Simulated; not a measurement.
Input

```yaml
crystal:
  lattice:
    - [2.6173666896, 0.0, 0.0]
    - [0.0, 2.6173666896, 0.0]
    - [0.0, 0.0, 2.6173666896]
  atoms:
    - { symbol: Al, position: [0.0, 0.0, 0.0] }
hamiltonian:
  xc: lda
  pseudopotentials:
    kind: paw
    paw:
      Al: "pseudopotentials/Al.paw"
basis:
  ecutwfc: 420
  fft_grid_basis: typed
kpoints:
  mp_grid: { grid: [12, 12, 12], shift: [0, 0, 0] }
magnetization:
  spin_polarized: false
scf:
  occupations: { method: fermi_dirac, width: 0.1 }
relax:
  max_steps: 60
  f_tol: 0.01
  cell: {}
output:
  write_density: true
  write_potential: true
  elf: true
  volumetric_format: npy
```

and its output:

```
Warning: the record states the generating functional pbe (its physics header spells it `PBE`), which answers neither for hamiltonian.xc's functional nor for the lda family's — results may be inconsistent (PPs are generated against a specific XC)
Engine: dft, aarch64-unknown-linux-gnu
Pseudopotentials: kind: paw
Pseudopotential: Al, paw, valence charge 3, recommended cutoff 420 eV (normal) 
Functional definition: SPW92
  exchange = slater_x
  correlation = pw_c
Crystal: 1 atoms, lattice volume = 17.931 Å³
Basis set: ecut = 420 eV, 365 PW (Γ)
Bands: 6, of which v1, the nominal top of the filled ones, is band 2 counted from 1 (1 counted from 0)
Symmetry: 48 space group operations
Space group: Pm-3m (ITA 221), of the structure as read, at distance tolerance 2.6e-5 Å
k-points: 84 of 1728
Non-local potential: Al, projectors of the file, l = 0: 2, l = 1: 2, l = 2: 1
PAW form: soft (Blöchl's): semilocal exchange-correlation on the pseudo side does not see the compensation charge
PAW frozen core: Al, regenerated for the run's functional, and the local potential with it (the file was generated under x = pbe(κ = 0.804, μ = 0.2195149727645171), c = pbe(β = 0.06672455060314922))
PAW one-centre angular grid: Al, 110 points (default); XC on 64 Gauss nodes
Initial density: superposition of atomic densities (neutral atoms: chi_scale 0, normalization atom), corrected by the library's trained network
Initial wavefunctions: pseudopotential atomic-orbital guess
Functional: x = slater, c = lda
SCF iter   1: F=—  HF=-512.475910 eV  |F-HF|=—  |Δ(HF+E_count)|=         —  Δρ=1.74e-3  dr2=3.57e-4  ethr=1.77e-3  ⟨swp⟩=5.1  Hψ=4647  notcnv=0
SCF iter   2: F=—  HF=-512.475884 eV  |F-HF|=—  |Δ(HF+E_count)|=   2.62e-5  Δρ=8.29e-4  dr2=7.08e-5  ethr=1.19e-5  ⟨swp⟩=1.3  Hψ=1208  notcnv=0
SCF iter   3: F=—  HF=-512.475898 eV  |F-HF|=—  |Δ(HF+E_count)|=   1.49e-5  Δρ=6.14e-5  dr2=3.52e-7  ethr=2.36e-6  ⟨swp⟩=1.9  Hψ=660  notcnv=0
iter 4 did not close the SCF: its close was put off for the readings that it lacked (scf_convergence_deferred on its scf_iter line)
SCF iter   4: F=-512.475899 eV  HF=-512.475899 eV  |F-HF|=1.52e-9  |Δ(HF+E_count)|=   2.90e-7  Δρ=3.78e-6  dr2=3.48e-9  ethr=1.17e-8  ⟨swp⟩=1.1  Hψ=564  notcnv=0
iter 5 did not close the SCF: its close was put off for the readings that it lacked (scf_convergence_deferred on its scf_iter line)
SCF iter   5: F=-512.475899 eV  HF=-512.475899 eV  |F-HF|=4.55e-13  |Δ(HF+E_count)|=   1.20e-9  Δρ=2.14e-7  dr2=3.84e-12  ethr=1.16e-10  ⟨swp⟩=1.9  Hψ=671  notcnv=0
SCF iter   6: F=-512.475899 eV  HF=-512.475899 eV  |F-HF|=3.41e-13  |Δ(HF+E_count)|=  1.14e-12  Δρ=2.21e-8  dr2=6.52e-14  ethr=1.00e-12  ⟨swp⟩=2.9  Hψ=1557  notcnv=0
SCF 1 converged in 6 iterations: F = -512.475899 eV  dr2 = 6.52e-14
...
SCF 6 converged in 3 iterations: F = -512.496979 eV  dr2 = 1.23e-12
relax step   6: F+E_penalty+E_count = -512.49697854 eV  Δ(F+E_penalty+E_count) = +1.664e-6 eV  max|allowed force component| = 0.000e0 eV/Å  Δτ_max = 0.0000 Å  P = +0.001 GPa  Ω = 19.301 Å³  energy of the carried Pulay correction = -4.385e-6 eV  (3 SCF iters, accepted)
iter 1 solved again at ethr=9.76e-9 eV; its pass at ethr=3.10e-3 eV (dr2=2.93e-7 eV) is discarded
SCF iter   1: F=—  HF=-512.496982 eV  |F-HF|=—  |Δ(HF+E_count)|=         —  Δρ=3.82e-7  dr2=3.44e-12  ethr=9.76e-9  ⟨swp⟩=3.0  Hψ=6196  notcnv=0
eigensolver tolerance schedule: the retry pair's looser diagonalisation over-reported the residual by 85004.91 of it (diagonalisation noise at 0.37 of the residual, at the tolerance the schedule requests for it); recorded, not acted on — ethr = c·dr2/N_el stays at c = 1.0e-1
SCF iter   2: F=-512.496982 eV  HF=-512.496982 eV  |F-HF|=4.66e-12  |Δ(HF+E_count)|=  1.15e-10  Δρ=1.91e-7  dr2=7.74e-13  ethr=1.00e-12  ⟨swp⟩=5.7  Hψ=2372  notcnv=0
SCF 7 converged in 2 iterations: F = -512.496982 eV  dr2 = 7.74e-13
relax step   7: F+E_penalty+E_count = -512.49698157 eV  Δ(F+E_penalty+E_count) = -3.031e-6 eV  max|allowed force component| = 0.000e0 eV/Å  Δτ_max = 0.0000 Å  P = +0.001 GPa  Ω = 19.301 Å³  stress off target by 1.02e-3 GPa  SCF on the basis re-selected at this cell (its energy is not comparable with the rows above)  (2 SCF iters)
basis re-selected at this cell: Δ(F+E_penalty+E_count) = -3.031e-6 eV, ΔP = +0.000 GPa vs the last step (what re-selecting the basis moved, of the pressure what is left beyond the Pulay correction that the steps carried, after the strain that the cell walked since its last selection, with what the two solves' SCF thresholds leave and, on support functions, any second-order correction that the steps lacked; it is no measure of the basis error at this ecutwfc). This SCF's stress stands 1.02e-3 GPa from its target on what of the cell is left free (relax.cell.stress_tol is 5.00e-2 GPa) and its largest allowed force component is 0.00e0 eV/Å (relax.f_tol is 1.00e-2 eV/Å): within both
SCF converged after 2 iterations
Free energy (F): -512.496982 eV
Harris-Foulkes:  -512.496982 eV  (|F-HF|=4.66e-12)
Internal energy: -512.480873 eV  (E = F + TS)
E sigma→0 (E₀):  -512.488927 eV
Entropy (-TS):   -0.016109 eV (-16.109 meV/atom)
Fermi energy:    5.784785 eV
--- Per-component energies (eV) ---
  E_band       = 5.989096
  E_kinetic    = 21.513341
  E_local      = 4.390468  (includes V_loc(G=0)·N_el)
  E_nonlocal   = 11.609311
  E_hartree    = 0.422639
  E_xc         = -38.590951
  E_vxc        = -28.292145  (∫ρ·V_xc dr)
  E_paw        = -443.341795  (= ΣΔE_a)
  E_vpaw       = -4.077154  (= ΣTr[D̂ρ^β])
  E_aug_tail   = -0.000004  (compensation charges beyond the density's cutoff)
  E_ewald      = -68.539599
  E_core_change = 0.055717  (= ΣΔE_core)
  E_smearing   = -0.016109  (= −TS)
  E_closure    = 0.000000  (closes the sum)
  Σ components = -512.496982   (vs F -512.496982, Δ=0.00e0)
--- Forces (eV/Å), atoms counted from 1 ---
  atom   1  Al    -0.00000000     0.00000000    -0.00000000
  max |Σ_I F_I| component: 9.04e-32 eV/Å
--- Stress (GPa, compression-positive) ---
        0.001015       0.000000       0.000000
        0.000000       0.001015      -0.000000
        0.000000      -0.000000       0.001015
  P = ⅓ Tr σ = 0.0010 GPa (0.010 kbar)
--- Band table (eV; the first three rows and the last of 84) ---
  k-point 0: bands = ["-3.9805", "13.8406", "13.8406", "15.1622", "15.1622", "15.1622"]
  k-point 1: bands = ["-3.8395", "11.8942", "13.9572", "15.2786", "15.2786", "16.8305"]
  k-point 2: bands = ["-3.4180", "9.4156", "14.2991", "15.6270", "15.6270", "18.4553"]
  k-point 83: bands = ["8.7547", "8.7547", "8.7547", "11.4226", "11.4226", "11.4226"]
--- Relaxed structure (5 steps of the walk, 5 accepted, 2 SCFs on fresh bases) ---
  F+E_penalty+E_count = -512.49698157 eV   max|allowed force component| = 0.000e0 eV/Å   (the final SCF, on the basis selected at the relaxed cell)
  cell:  # Å, volume = 19.3011 Å³
    - [2.6824252507752613, -1.731330772923109e-33, 6.399704711036751e-34]
    - [-1.731330772923109e-33, 2.6824252507752613, -1.0271626370065257e-33]
    - [1.0251564599811223e-33, -1.0271626370065257e-33, 2.6824252507752613]
  atoms:
    - { symbol: Al, position: [0.0, 0.0, 0.0] }
```

The run behind this took 2.1 s (wall time) on 2 threads of Arm Neoverse V2. The host was shared, so the time is rough. The program was a development build.
